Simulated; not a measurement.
**EuF2 (CdI2-type structure)**

Computed with an electronic-structure code (plane waves, PAW, 420 eV cutoff): PBE, scalar-relativistic, collinear spin, Γ-centred 10×10×8 mesh, 0.05 eV Gaussian smearing. The datasets are the program's generated set soft_2.

```yaml
crystal:
  lattice:
    - [3.91082, 0.00000, 0.00000]
    - [-1.95541, 3.38687, 0.00000]
    - [0.00000, 0.00000, 5.17266]
  atoms:
    - { symbol: Eu, position: [0.00000, 0.00000, 0.00000] }
    - { symbol: F, position: [0.33333, 0.66667, 0.18749] }
    - { symbol: F, position: [0.66667, 0.33333, 0.81251] }
```

The start was a prototype's sites filled with these elements. The Crystallography Open Database lists the compound in space group Fm-3m, so this is a trial structure.

Magnetic state: ferromagnetic, site spin moments Eu 6.69 μB.

**Question.** Which orbitals carry the states at the Fermi level, and how many states are there?

**Answer.** Within 0.1 eV of it: Eu 4f 95 % (shares among the projected shells). The Fermi level sits on a steep edge: the density of states is 17.7, 0.3 and 0.2 states/eV per cell at −0.1, 0 and +0.1 eV.

Density of states (tetrahedra, averaged over 0.3 eV; states/eV per cell of 3 atoms; energy in eV from the Fermi level; projections on Löwdin-orthogonalised atomic orbitals, summed over sites):

```csv
E,total,F 2p,Eu 4f up,Eu 4f down,Eu 5d up,Eu 5d down
-7.60,6.5,5.6,0.0,0.0,0.4,0.3
-7.30,7.1,6.3,0.0,0.0,0.3,0.3
-7.00,5.8,5.2,0.0,0.0,0.2,0.2
-6.70,12.6,11.8,0.1,0.0,0.2,0.1
-6.40,8.0,7.8,0.1,0.0,0.0,0.0
-6.10,0.0,0.0,0.0,0.0,0.0,0.0
-5.80,0.0,0.0,0.0,0.0,0.0,0.0
-5.50,0.0,0.0,0.0,0.0,0.0,0.0
-5.20,0.0,0.0,0.0,0.0,0.0,0.0
-4.90,0.0,0.0,0.0,0.0,0.0,0.0
-4.60,0.0,0.0,0.0,0.0,0.0,0.0
-4.30,0.0,0.0,0.0,0.0,0.0,0.0
-4.00,0.0,0.0,0.0,0.0,0.0,0.0
-3.70,0.0,0.0,0.0,0.0,0.0,0.0
-3.40,0.0,0.0,0.0,0.0,0.0,0.0
-3.10,0.0,0.0,0.0,0.0,0.0,0.0
-2.80,0.0,0.0,0.0,0.0,0.0,0.0
-2.50,0.0,0.0,0.0,0.0,0.0,0.0
-2.20,0.0,0.0,0.0,0.0,0.0,0.0
-1.90,0.0,0.0,0.0,0.0,0.0,0.0
-1.60,0.0,0.0,0.0,0.0,0.0,0.0
-1.30,0.0,0.0,0.0,0.0,0.0,0.0
-1.00,0.0,0.0,0.0,0.0,0.0,0.0
-0.70,0.0,0.0,0.0,0.0,0.0,0.0
-0.40,7.2,0.0,7.1,0.0,0.0,0.0
-0.10,16.3,0.2,15.9,0.0,0.0,0.0
0.20,0.2,0.0,0.0,0.0,0.0,0.0
0.50,0.3,0.0,0.0,0.0,0.1,0.0
0.80,0.5,0.0,0.0,0.0,0.1,0.1
1.10,0.8,0.0,0.0,0.0,0.3,0.1
1.40,1.2,0.1,0.0,0.0,0.6,0.2
1.70,2.0,0.1,0.0,0.0,1.1,0.5
2.00,2.3,0.2,0.0,0.0,1.3,0.6
2.30,1.9,0.1,0.0,0.0,0.8,0.7
2.60,2.4,0.1,0.0,0.1,0.7,1.3
2.90,2.8,0.1,0.0,0.1,1.5,0.7
3.20,2.9,0.1,0.0,0.1,1.5,0.6
3.50,2.7,0.1,0.0,0.3,1.0,0.7
3.80,3.4,0.1,0.0,0.3,1.0,1.3
4.10,2.6,0.1,0.0,0.8,0.6,0.7
4.40,13.6,0.1,0.0,11.1,0.8,0.7
4.70,12.6,0.2,0.0,9.6,0.6,1.5
5.00,2.1,0.1,0.0,0.3,0.2,0.9
5.30,2.1,0.1,0.0,0.2,0.3,0.7
5.60,2.4,0.2,0.0,0.1,1.0,0.5
5.90,2.2,0.1,0.0,0.0,1.0,0.3
```

Formal charges Eu²⁺, F⁻ leave Eu²⁺ with an open 4f⁷ shell. Exchange should fill one spin channel of a half-filled shell and leave an insulator, so a metal points to the functional or the structure. The run still finds no gap: within 0.1 eV of the Fermi level the projected states are 95 % Eu 4f.

Hund's first rule gives Eu²⁺ with 7 f electrons 7 unpaired spins, a spin moment of 7 μB; the run has 6.69 μB on Eu (atomic spheres) and 6.97 f electrons on orthogonalised orbitals. The moment is close to the ion's, so in this run the shell is localised and nearly fully polarised.

Semilocal functionals without a Hubbard U often give a metal, as here, for f-electron compounds that are insulators. No spin–orbit coupling, a notable omission for heavy elements. The run wasn't fully tested for a lower electronic state. Site moments are of spin, integrated over atomic spheres.

The run behind this (3 atoms in its input, 2 SCF iterations) took 89 s of wall time on 2 threads (processor not recorded). Launch command: `dft run input.yaml --threads 2 --pin off --max-ram 2662MiB --backend cpu --events-out ev --progress --plain --runs-dir out`. The program was a development build.
